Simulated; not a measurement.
Theory: DFT PBE, scalar-relativistic, plane waves, PAW. All cells share a 420 eV cutoff and Γ-centred k meshes spaced at most about 0.3 Å⁻¹ (about 0.25 or finer for metals, 2π included). No spin polarisation.

Each guess is relaxed in cell and atoms at zero pressure, on a coarse mesh first where it starts far from rest and then on a converged one. The steps can't lower the symmetry of the start, but it can rise. Energies are static (0 K, no zero-point motion).

Two unrelaxed guesses for CdSn2O3:

A.

Space group P6/mmm (No. 191). a = 4.743 Å, b = 4.743 Å, c = 5.966 Å, α = 90.00°, β = 90.00°, γ = 120.00°
```csv
atom,site,symmetry,x,y,z
Cd,1a,6/mmm,0.0000,0.0000,0.0000
Sn,2d,-6m2,0.3333,0.6667,0.5000
O,3f,mmm,0.5000,0.0000,0.0000
```

B.

Space group P-3m1 (No. 164). a = 5.422 Å, b = 5.422 Å, c = 4.448 Å, α = 90.00°, β = 90.00°, γ = 120.00°
| atom | site | symmetry | x | y | z |
| --- | --- | --- | --- | --- | --- |
| Cd | 1b | -3m. | 0.0000 | 0.0000 | 0.5000 |
| Sn | 2d | 3m. | 0.6667 | 0.3333 | 0.2930 |
| O | 3e | .2/m. | 0.5000 | 0.0000 | 0.0000 |

Task: Which guess leads to the lower structure, and by how much?

Result: A ends lower, by 48 meV/atom. A: P6/mmm at 19.4 Å³/atom → P6/mmm at 16.4 Å³/atom; B: P-3m1 at 18.9 Å³/atom → P6/mmm at 16.4 Å³/atom. Counting O atoms around Cd and Sn (those within 1.25 times the shortest such distance or 1.15 times the sum of covalent radii, 1.27 where that leaves under three; the shortest distance is added where it exceeds 1.18 times the sum of covalent radii), the end of A has Cd 6 from 3.0 Å, Sn 6 and the end of B has Cd 12 from 3.4 Å, Sn 6. End of A. Conventional cell: a = 6.086 Å, c = 3.073 Å. Cd is surrounded by 6 O at 3.04 Å and 2 Cd at 3.07 Å; Sn is surrounded by 6 O at 2.33 Å; O has 4 Sn at 2.33 Å, 2 Cd at 3.04 Å and 6 O at 3.04–3.07 Å. End of B. Conventional cell: a = 6.101 Å, c = 3.061 Å. Cd is surrounded by 2 Cd at 3.06 Å and 12 O at 3.41 Å; around Sn lie 6 O at 2.33 Å; around O lie 4 Sn at 2.33 Å, 6 O at 3.05–3.06 Å and 4 Cd at 3.41 Å.

Cells without such a test can be saddle points. Shaken at random and relaxed again, the end of A falls into a cell with space group P3m1 (No. 156), 171 meV/atom lower and the lowest form computed, so it is a saddle point or a shallow minimum. Some types were kept out of the candidates beforehand, so the set may lack a known form.
